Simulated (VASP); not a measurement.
Wanted: the native input for a VASP 6.6.1 run.

```
Task                   : relaxation of the atoms
Functional             : PBEsol
Potentials or basis    : VASP PAW PBE potentials, release 64 (W_sv, C)
Cutoff                 : 520 eV
k mesh                 : 10 × 10 × 6
Occupations            : gaussian, width 0.05 eV
Spin                   : no spin polarisation
Further INCAR settings : ALGO = Normal; EDIFF = 1e-06; IBRION = 2; EDIFFG = -0.01; NSW = 60
```

The structure of WC lies in POSCAR:

```
WC
1.0
    1.6403461100     -2.1180379000      0.0000000000
    1.6403461100      2.1180379000      0.0000000000
    0.0000000000      0.0000000000      4.3094211000
W C
1 1
Direct
    0.5000000000      0.5000000000      0.5000000000
    0.0000000000      0.0000000000      0.0000000000
```

The cell was built by a generator and needn't be a form met in nature.

One way to write it, as run:

INCAR

```
SYSTEM = WC
  PREC = Accurate
  ENCUT = 520
  EDIFF = 1E-6
  ISMEAR = 0
  SIGMA = 0.05
  LREAL = .FALSE.
  LASPH = .TRUE.
  NELM = 60
  ALGO = Normal
  ISIF = 2
  LWAVE = .FALSE.
  LCHARG = .FALSE.
  GGA = PS
  IBRION = 2
  NSW = 60
  EDIFFG = -0.01
```

KPOINTS

```
Automatic mesh
0
G
  10 10 6
  0 0 0
```

Potentials or basis: VASP PAW PBE potentials, release 64 (W_sv, C).

The run is started by

```bash
$ cat potpaw_PBE.64/W_sv/POTCAR potpaw_PBE.64/C/POTCAR > POTCAR
$ mpirun -np 1 vasp_std > vasp.out
```

Results of the run:

```yaml
Pressure_after_relaxing: -37.6 GPa
Band_gap_on_the_k_mesh: none (metal or under the smearing width)
```

Caveat: the relaxation stopped at its first step, so nothing moved; the pressure on the cell as given is tens of GPa; the PAW data sets were made with another functional, which shifts forces and pressure a little.

Wall time 36 s on 1 thread of AMD EPYC 7R43 64-Core Processor (Zen 3), with other jobs on the host, peak memory 0.14 GiB.
